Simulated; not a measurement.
## ZrP (NiAs-type structure)

Method: PBE, scalar-relativistic; no spin polarisation; PAW, 420 eV, 10×10×6 k-mesh, Gaussian smearing of 0.05 eV. The datasets are the program's generated set soft_2.

```
Zr P
1.0
     3.69152    0.00000    0.00000
    -1.84576    3.19695    0.00000
     0.00000    0.00000    6.48848
Zr P
2 2
Direct
  0.00000 0.00000 0.00000
  0.00000 0.00000 0.50000
  0.33333 0.66667 0.25000
  0.66667 0.33333 0.75000
```

This is a trial structure; measured cells of the compound in the Crystallography Open Database are in space group Fm-3m (rock salt).

The cell above was scaled in volume, and shape and atoms were relaxed at each volume within its symmetry. Energies are counted from the cell above.

```tsv
V (Å³/atom)	ΔE (meV/atom)	P from the stress (GPa)
18.091	25.66	8.04
18.378	13.20	5.66
18.761	3.15	2.69
19.144	0.00	0.00
19.526	2.90	-2.39
19.909	11.17	-4.56
20.484	32.72	-7.46
21.058	63.96	-9.96
```

Question: Do the energies and the pressures agree? Compare −ΔE/ΔV between neighbouring points (1 meV/Å³ = 0.1602 GPa) with the mean of their pressures.

Answer: 
```tsv
interval (Å³/atom)	−ΔE/ΔV (GPa)	mean P (GPa)
18.09 to 18.38	7.0	6.8
18.38 to 18.76	4.2	4.2
18.76 to 19.14	1.3	1.3
19.14 to 19.53	-1.2	-1.2
19.53 to 19.91	-3.5	-3.5
19.91 to 20.48	-6.0	-6.0
20.48 to 21.06	-8.7	-8.7
```
They differ by 0.10 GPa at most.

Question: What do the two routes give for V0, B0 and B0′?

Answer: A third-order Birch–Murnaghan fit of the energies: V0 = 19.15 Å³/atom, B0 = 127 GPa, B0′ = 4.3. A polynomial of P in ln V, with B = −dP/d ln V at P = 0: V0 = 19.15 Å³/atom, B0 = 127 GPa, B0′ = 4.0.

B0·V0 = 127.2 GPa × 19.15 Å³ = 15.21 eV/atom sets the scale: near the minimum ΔE ≈ ½ B0 V0 x², with x = V/V0 − 1, and a pressure of 1.3 GPa squeezes the volume by about 1 %. At the ends of the curve: x = −5.5 % predicts 23.2 meV/atom and the run gives 25.7; x = +10.0 % predicts 75.6 meV/atom and the run gives 64.0. Compression costs more and expansion less than the parabola says, since the crystal stiffens as it shrinks; B0′ measures that. The run is a metal.

Wall time of the runs with 4 atoms in the input, where recorded: PBE fixed-volume relaxation (7 runs), 9.9 to 19 s each; PBE single point, 31 s. They ran on 2 threads of Arm Neoverse V1. Launch command: `dft run input.yaml --threads 2 --pin off --max-ram 2662MiB --backend cpu --events-out ev --progress --plain --runs-dir out`. This isn't a like-for-like benchmark. The hosts were shared, so the times are rough. The program was a development build.
